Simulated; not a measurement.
Level of theory: DFT PBE, scalar-relativistic, plane waves, PAW. All cells share a 420 eV cutoff and Γ-centred k meshes spaced about 0.3 Å⁻¹ or finer (0.25 for metals, 2π included). No spin polarisation.

Relaxed structures of BeTe6, with energies over the first row. Coordination counts Te atoms around Be (those within 1.25 times the shortest such distance or 1.15 times the sum of covalent radii, 1.27 where that leaves under three).

```json
{"#": "1", "form": "P-42m", "sites": "Be 1d; Te 4n, 2e", "V (Å³/atom)": "36.4", "coordination": "Be 4", "ΔE (meV/atom)": "0"}
{"#": "2", "form": "P-62m", "sites": "Be 1a; Te 3f, 3f", "V (Å³/atom)": "43.1", "coordination": "Be 3", "ΔE (meV/atom)": "40"}
{"#": "3", "form": "R-3", "sites": "Be 3a; Te 18f", "V (Å³/atom)": "31.8", "coordination": "Be 6", "ΔE (meV/atom)": "113"}
```

A further structure, relaxed alike:

```yaml
crystal:
  lattice:
    - [4.43446, 0.00000, 0.00000]
    - [0.00000, 4.43446, 0.00000]
    - [0.00000, 0.00000, 11.15815]
  atoms:
    - { symbol: Be, position: [0.00000, 0.00000, 0.00000] }
    - { symbol: Te, position: [0.50000, 0.00000, 0.89050] }
    - { symbol: Te, position: [0.00000, 0.50000, 0.10951] }
    - { symbol: Te, position: [0.00000, 0.00000, 0.37025] }
    - { symbol: Te, position: [0.50000, 0.50000, 0.36392] }
    - { symbol: Te, position: [0.00000, 0.00000, 0.62975] }
    - { symbol: Te, position: [0.50000, 0.50000, 0.63608] }
```

Q: Place it among the others.

A: It falls between rows 2 and 3, 84 meV/atom above row 1, with space group P-4m2 (No. 115) and 31.3 Å³/atom. Counting Te atoms around Be, this cell and row 1 both have Be 4. This cell holds Te–Te pairs (shortest 2.90 Å); in row 1 the shortest Te–Te distance is 3.10 Å, near bonding range too. Be is surrounded by 4 Te at 2.53 Å; around Te on its first site lie 2 Be at 2.53 Å and 4 Te at 3.60–3.66 Å; around Te on its second site lie 1 Te at 2.90 Å and 4 Te at 3.14 Å; around Te on its third site lie 5 Te at 3.04–3.14 Å and 2 Te at 3.60 Å.

Even the lowest cell shown lies +0.06 eV/atom against the elements' standard structures at this level. For metals, differences of a few meV/atom aren't resolved. No dispersion correction is applied, so the spacing and binding between layers, chains or molecules are poorly described (P-62m, P-4m2), and this can change margins and order among such cells. Spin–orbit coupling, which can matter for Te, is left out. Row 1 has imaginary phonons (to 46i cm⁻¹ on its k mesh, which matters in a metal), so it may be a saddle point. Other cells relaxed within their symmetry can be saddle points. Some types were kept out of the candidates beforehand, so the set may lack a known form.

Wall-clock times, where recorded: PBE cell relaxation (4 runs, 7 atoms), 4.9 to 9.7 min each on one thread; PBE phonon run, 10 min on 3 threads. They ran on Arm Neoverse V2. Launch command of the longest: `dft run input.yaml --threads 3 --pin off --max-ram 7680MiB --backend cpu --events-out ev --progress --plain --runs-dir out`. The times give a sense of scale, and aren't a controlled comparison. The hosts were shared, and the program was a development build.
